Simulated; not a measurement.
All cells below were computed with r2SCAN (plane-wave PAW, no spin polarisation, atoms fixed as given).

**Question.** Rank them by the largest force on an atom, smallest first.
A.
ZrBi2 (500 eV, 6×6×5 mesh on the cell that ran, as a rule the primitive one, methfessel-paxton 0.1414 eV)
```
Bi Zr
1.0
     0.00000    4.91641    0.00000
     7.50942   -2.45821    0.00000
     0.00000    0.00000   -5.00632
Bi Zr
4 2
Cartesian
  0.0000 0.0000 0.0000
  2.6433 0.0000 -2.5032
  4.8661 2.4582 -2.5032
  0.0000 2.4582 -2.5032
  5.2716 0.0000 0.0000
  2.2378 2.4582 0.0000
```
B.
CsGaGeH (500 eV, 9×9×6 mesh on the cell that ran, as a rule the primitive one, fermi-dirac 0.0308 eV)
```cif
data_structure
_symmetry_space_group_name_H-M 'P3m1'
_symmetry_Int_Tables_number 156
_cell_length_a 4.5191
_cell_length_b 4.5191
_cell_length_c 5.4413
_cell_angle_alpha 90.000
_cell_angle_beta 90.000
_cell_angle_gamma 120.000
_cell_volume 96.24
loop_
_atom_site_label
_atom_site_type_symbol
_atom_site_symmetry_multiplicity
_atom_site_Wyckoff_symbol
_atom_site_fract_x
_atom_site_fract_y
_atom_site_fract_z
_atom_site_occupancy
Ga1 Ga 1 a 0.00000 0.00000 0.55060 1
Cs1 Cs 1 c 0.66667 0.33333 0.00000 1
Ge1 Ge 1 b 0.33333 0.66667 0.44630 1
H1 H 1 a 0.00000 0.00000 0.88300 1
```
C.
TaBi (500 eV, 8×8×5 mesh on the cell that ran, as a rule the primitive one, fermi-dirac 0.1 eV)
```cif
data_structure
_symmetry_space_group_name_H-M 'P6_3mc'
_symmetry_Int_Tables_number 186
_cell_length_a 4.6217
_cell_length_b 4.6217
_cell_length_c 7.4506
_cell_angle_alpha 90.000
_cell_angle_beta 90.000
_cell_angle_gamma 120.000
_cell_volume 137.82
loop_
_atom_site_label
_atom_site_type_symbol
_atom_site_symmetry_multiplicity
_atom_site_Wyckoff_symbol
_atom_site_fract_x
_atom_site_fract_y
_atom_site_fract_z
_atom_site_occupancy
Bi1 Bi 2 b 0.33333 0.66667 0.88200 1
Ta1 Ta 2 b 0.33333 0.66667 0.50000 1
```

**Answer.** C (0.27 eV/Å), A (0.37 eV/Å), B (1.35 eV/Å).

Origins: CsGaGeH, a known structure type with other elements, at an estimated volume; ZrBi2, a known structure type with other elements, at an estimated volume; TaBi, a known structure type with other elements, at an estimated volume. Caveats for one or more cells: many states at the Fermi level without spin polarisation, so a magnetic state may lie lower.

Time and hardware: 3 timed runs behind this (inputs of 4 to 6 atoms) took 52 s to 3 min of wall time each, on one thread (processor not recorded). The program was a development build.
